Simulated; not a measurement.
Stability checks on a candidate for LiTaF₆

The cell was found from a structure generator's guess, not taken from experiment.

Level of theory: DFT PBE, scalar-relativistic, plane waves, PAW. The final run on the 8-atom cell used 420 eV, a Γ-centred 6×6×6 mesh, 0.02 eV smearing and no spin polarisation.

```
CELL_PARAMETERS angstrom
5.06001 0.00000 0.00000
-2.53000 4.38210 0.00000
0.00000 0.00000 5.17529
ATOMIC_POSITIONS crystal
Li 0.33333 0.66667 0.50000
Ta 0.66667 0.33333 0.00000
F 0.98313 0.38188 0.23494
F 0.61812 0.60125 0.23494
F 0.39875 0.01687 0.23494
F 0.98313 0.38188 0.76506
F 0.61812 0.60125 0.76506
F 0.39875 0.01687 0.76506
```

Energies over the elements count from the elements' standard structures at the same level (F₂ as a molecule), with no fitted energy shifts.

Task: These tests were run: energy against the elements; phonons on a 2×2×1 q mesh. What do they show?

Result:

| test | result |
| --- | --- |
| energy against the elements | −3.173 eV/atom |
| phonons on a 2×2×1 q mesh | imaginary modes down to 47i cm⁻¹ |

It fails one test: phonons on a 2×2×1 q mesh. So it isn't even a local minimum.

These runs have no spin–orbit coupling, which can matter for Ta. The run for the phonons used a 6×6×6 k mesh.

Wall times, where recorded: PBE single point (8 atoms), 12 s; PBE cell relaxation (2 runs, 8 atoms), 2 to 3.3 min each; PBE phonon run, 23 min. They ran on one thread of Arm Neoverse V1. The times give a sense of scale, and aren't a controlled comparison. The hosts were shared, so the times are rough. The program was a development build.
